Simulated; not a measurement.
# N started on a S site in wurtzite CdS, 96 atoms, charge −1

All numbers come from an electronic-structure code (PAW, plane waves, no spin–orbit coupling) at the single k point (¼, ¼, ¼) without its symmetry partners. The atoms were relaxed with PBEsol in a fixed cell; other functionals are single points on those atoms unless said otherwise. The valence top and gap of the host come from its small cell on a dense mesh, with the band extrema sought between the mesh points, lined up by the mean potential, PBEsol gap 1.09 eV, HSE06 gap 2.26 eV. The charge correction uses an assumed dielectric constant of 9.0.

Cell: a = 12.371 Å, b = 14.284 Å, c = 13.421 Å, α = 90.00°, β = 90.00°, γ = 90.00°.

Nearest atoms after relaxation, from the placed atom (for vacancies from the middle of the vacant sites): Cd at 2.15 Å, Cd at 2.15 Å, Cd at 2.15 Å, Cd at 2.15 Å.

Chemical potentials μ are those of reference phases of the elements at zero temperature by the same functional (the usual solids, diamond for C, grey Sn, and the molecules H2, N2, O2, F2, Cl2, Br2 and S8).

```tsv
functional	E(defect) − E(host) − Σ nμ + q·E_VBM (eV)	monopole (eV)	alignment (eV)	formation energy at E_F = VBM (eV)	moment (μB)	wall time, shared host
PBEsol	3.83	0.17	-0.02	3.98	0 (no spin)	14 s on NVIDIA GB300 (relaxation)
HSE06	4.76	0.17	-0.02	4.91	0 (no spin)	2.5 min on NVIDIA GB300
```

HSE06 one-electron levels near the gap (the ten most localised at most), from the host's valence top, not corrected for the charge's images:

```csv
level (eV),spin,filling,atoms sharing it,element of the atom with most weight
-0.17,both,2.00,7.4,N
-0.08,both,2.00,12.9,N
-0.03,both,2.00,14.8,N
```

All elements are taken at their own reference at once; growth conditions shift these energies, within the limits that competing phases set.

One k point and a cell of this size can leave errors of several tenths of an eV in such numbers.
